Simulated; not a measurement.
**Notes on MnBr2**

```
CELL_PARAMETERS angstrom
3.72452 -0.01525 -0.07903
-1.87547 3.47692 -0.01392
-0.12956 -0.10114 6.40189
ATOMIC_POSITIONS crystal
Mn 0.00441 0.99321 0.98546
Br 0.34811 0.65973 0.25465
Br 0.59693 0.30882 0.76139
```

Single point with LDA, with U_eff = 5.78 eV on Mn d (all-electron-ortho-atomic projectors), spin-orbit coupling. Cutoff 420 eV, PAW datasets, 6×5×3 (shifted by 0, 0.5, 0.5 steps) k mesh, fermi-dirac filling (width 0.0213 eV).

Magnetic state (reached from a saved solution, and it need not be the lowest): Mn1 along (0.23, 0.61, 0.76).

Give the Bader charges.

Bader charges in e: Mn +1.25, Br -0.62. In the mean Mn gives up most and Br takes most.

Where is the largest force?

The largest is on Mn1: 1.27 eV/Å, components (-0.50, -0.31, 1.13). It makes 155° with the line to a nearest neighbour, Br3 at 2.48 Å, pointing away from it.

How large are the moments?

Mn1 4.74 μB of spin moment in Bader basins; net size 5.00 μB a cell.

Which orbitals make up the band edges?

Within 0.7 eV of the edges, the states project mainly on Br p (93 %) below the gap and on Mn d (72 %) above it.

What does the stress say?

The pressure is -1.9 GPa (compression positive), so with the atoms held at these fractions the cell would first shrink; the forces are large, so a full relaxation may end otherwise. The principal stresses -3.5, -3.2, 0.9 GPa differ, so its shape would change too.

Is there a gap, and of what kind?

The gap on the k mesh is 3.43 eV; the mesh may miss the band edges, so the true gap of this level can be smaller.

Origin: a cell with some sites substituted, so it need not be a known compound. Caveats: an odd or shifted mesh can miss the band edges, so this level's true gap may be smaller; the SCF threshold is loose for a stress.

The run behind this (3 atoms in its input) took 65 s of wall time on 2 threads (processor not recorded). The program was a development build.
